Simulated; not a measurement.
All numbers below come from an electronic-structure code, DFT PBE, scalar-relativistic, plane waves, PAW. All cells share a 420 eV cutoff and Γ-centred k meshes spaced at most about 0.3 Å⁻¹ (about 0.25 or finer for metals, 2π included). No spin polarisation.

All energies are static (0 K, no zero-point motion).

Compare these two cells of Al3GaIr, each relaxed at this level.

A.

```xyz
5
Lattice="4.5904 0.0000 0.0000 0.0000 4.5904 0.0000 0.0000 0.0000 4.5904" Properties=species:S:1:pos:R:3 pbc="T T T"
Al    0.0000    2.2952    0.0000
Al    0.0000    0.0000    2.2952
Al    2.2952    0.0000    0.0000
Ga    0.0000    0.0000    0.0000
Ir    2.2952    2.2952    2.2952
```

B.

```xyz
5
Lattice="4.7687 0.0000 0.0000 0.0000 4.7687 0.0000 0.0000 0.0000 4.7687" Properties=species:S:1:pos:R:3 pbc="T T T"
Al    2.3844    0.0000    0.0000
Al    0.0000    2.3844    0.0000
Al    0.0000    0.0000    2.3844
Ga    2.3844    2.3844    2.3844
Ir    0.0000    0.0000    0.0000
```

Task: Which placement of the atoms is lower in energy, and by how much?

Result: B is lower, by 1.06 eV/atom. The two share one framework of sites and differ in which element sits where. A has the antiperovskite type, space group Pm-3m (No. 221), 19.3 Å³/atom and no gap on its mesh; B has the antiperovskite type, space group Pm-3m (No. 221), 21.7 Å³/atom and no gap. Counting all near atoms (those within 1.25 times the shortest distance at each site; a plus sign parts nearer from farther groups), A has Al 2, Ga 6, Ir 12+8 and B has Al 2, Ga 12+8, Ir 6. The lower one is the more open, so pressure narrows the difference. In A, Al has 2 Ga at 2.30 Å, 4 Ir at 3.25 Å and 8 Al at 3.25 Å; around Ga lie 6 Al at 2.30 Å; Ir has 12 Al at 3.25 Å. In B, Al has 2 Ir at 2.38 Å, 4 Ga at 3.37 Å and 8 Al at 3.37 Å; Ga has 12 Al at 3.37 Å; Ir is surrounded by 6 Al at 2.38 Å. Both come from invented guesses. The lowest form computed isn't among them: it has space group Cm (No. 8), 16.9 Å³/atom and lies 289 meV/atom below the best shown.

Spin–orbit coupling, which can matter for Ir, is left out.
